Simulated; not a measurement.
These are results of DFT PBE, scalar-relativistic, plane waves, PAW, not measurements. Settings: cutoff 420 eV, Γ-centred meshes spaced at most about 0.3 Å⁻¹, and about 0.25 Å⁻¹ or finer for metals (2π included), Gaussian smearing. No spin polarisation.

These are static total energies at zero pressure.

Question: Order these relaxed structures of SrCa2 by energy, lowest first, with the energy over the lowest of them.
A.

Space group P4/nmm:1 (No. 129). a = 5.475 Å, b = 5.475 Å, c = 9.760 Å, α = 90.00°, β = 90.00°, γ = 90.00°
| atom | site | symmetry | x | y | z |
| --- | --- | --- | --- | --- | --- |
| Sr | 2c | 4mm | 0.0000 | 0.5000 | 0.6730 |
| Ca | 2a | -4m2 | 0.0000 | 0.0000 | 0.0000 |
| Ca | 2c | 4mm | 0.0000 | 0.5000 | 0.2744 |

B.

Space group Fm-3m (No. 225). a = 12.156 Å, b = 12.156 Å, c = 12.156 Å, α = 90.00°, β = 90.00°, γ = 90.00°
```tsv
atom	site	symmetry	x	y	z
Sr	4b	m-3m	0.5000	0.0000	0.0000
Sr	8c	-43m	0.2500	0.7500	0.7500
Ca	24e	4m.m	0.7830	0.0000	0.0000
```

C.

Space group P6/mmm (No. 191). a = 6.465 Å, b = 6.465 Å, c = 3.896 Å, α = 90.00°, β = 90.00°, γ = 120.00°
```
atom  site  symmetry       x       y       z
  Sr    1b     6/mmm  0.0000  0.0000  0.5000
  Ca    2c      -6m2  0.3333  0.6667  0.0000
```

Answer: C (0 meV/atom), A (75 meV/atom), B (214 meV/atom). Forms: C P6/mmm; A Cu2Sb type, P4/nmm; B Fm-3m. Counting all near atoms (those within 1.25 times the shortest distance at each site; a plus sign parts nearer from farther groups; a slash parts the counts of unlike sites): C has Sr 14, Ca 11; A has Sr 9, Ca 9/12; B has Sr 6/12+4, Ca 5. All come from invented guesses. The lowest form computed isn't among them: it has Sr and Ca ordered on fcc sites, space group Immm (No. 71), 46.1 Å³/atom and lies 44 meV/atom below the best shown. Even the lowest of the cells shown lies +0.06 eV/atom against the elements.

Cells relaxed within their symmetry can be saddle points. Some candidate types were left out of the draw beforehand, so a known form may be missing.
